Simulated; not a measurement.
The elements of this relaxed trial crystal are hidden behind letters.

```
lattice vectors (Å)
   4.0871   -5.6951    0.0000
   4.0871    5.6951    0.0000
   0.0000    0.0000    4.1729
fractional positions
X 0.7270 0.2730 0.0000
X 0.2795 0.2795 0.5000
X 0.7205 0.7205 0.5000
X 0.2730 0.7270 0.0000
Z 0.0000 0.0000 0.0000
```

The calculation used DFT PBE, scalar-relativistic, plane waves, PAW, and for the lanthanide a 4f-in-core norm-conserving potential. Cutoff 660 eV, Γ-centred 6×6×8 mesh (5-atom cell), Gaussian smearing of 0.10 eV, no spin polarisation.

| Property | Result |
| --- | --- |
| Space group | Cmmm (No. 65) |
| Conventional cell | a = 8.174 Å, b = 11.390 Å, c = 4.173 Å |
| Volume per atom | 38.85 Å³ |
| Density | 5.86 g/cm³ |
| Energy over the elements | −0.17 eV/atom |
| Gap on the 6×6×8 mesh of the 5-atom cell | 0 eV (a metal) |

Energies are uncorrected and count from the elements' standard states at the same level.

**Question.** X is a lanthanide and Z is a p-block element of period 5. Which elements are they?

**Answer.** X = Pr, Z = Sb, so the formula is Pr4Sb. Density times volume gives a mean mass of 5.86 × 38.85/1.6605 = 137.1 u per atom, and this set has 137.1 u. Among the elements that the hints allow, noble gases aside, only these give it. Pr on a site of symmetry m2m has 1 Sb at 3.11 Å, 4 Pr at 3.78 Å and 8 Pr at 4.12–4.39 Å; Pr on a site of symmetry 2mm is surrounded by 2 Sb at 3.09 Å, 5 Pr at 3.60–3.78 Å and 7 Pr at 4.17–4.57 Å; Sb has 6 Pr at 3.09–3.11 Å.

These runs have no spin–orbit coupling, which can matter for Sb. A later test with randomly moved atoms led to a structure 149 meV/atom lower, so this end is a saddle point or a shallow minimum. Another cell of the same search, in C2/m, lies 149 meV/atom lower, so this cell isn't the stable form at this level.

The lanthanide is trivalent by construction, without f bands, f moments or other valences. The reference runs of the other elements, and any phases without the lanthanide, used 420 eV, which shifts energies against them by under 10 meV/atom. The lanthanide's reference is the lowest of its hcp, dhcp and fcc cells.

Timing: 3 of the runs behind this (PBE cell relaxation; inputs of 5 atoms) took 54 s to 10 min of wall time each, on 1 to 4 threads of Arm Neoverse V2. Launch command of the longest: `dft run input.yaml --threads 1 --pin off --max-ram 2816MiB --backend cpu --events-out ev --progress --plain --runs-dir out`. The hosts were shared, so the times are rough. The program was a development build.
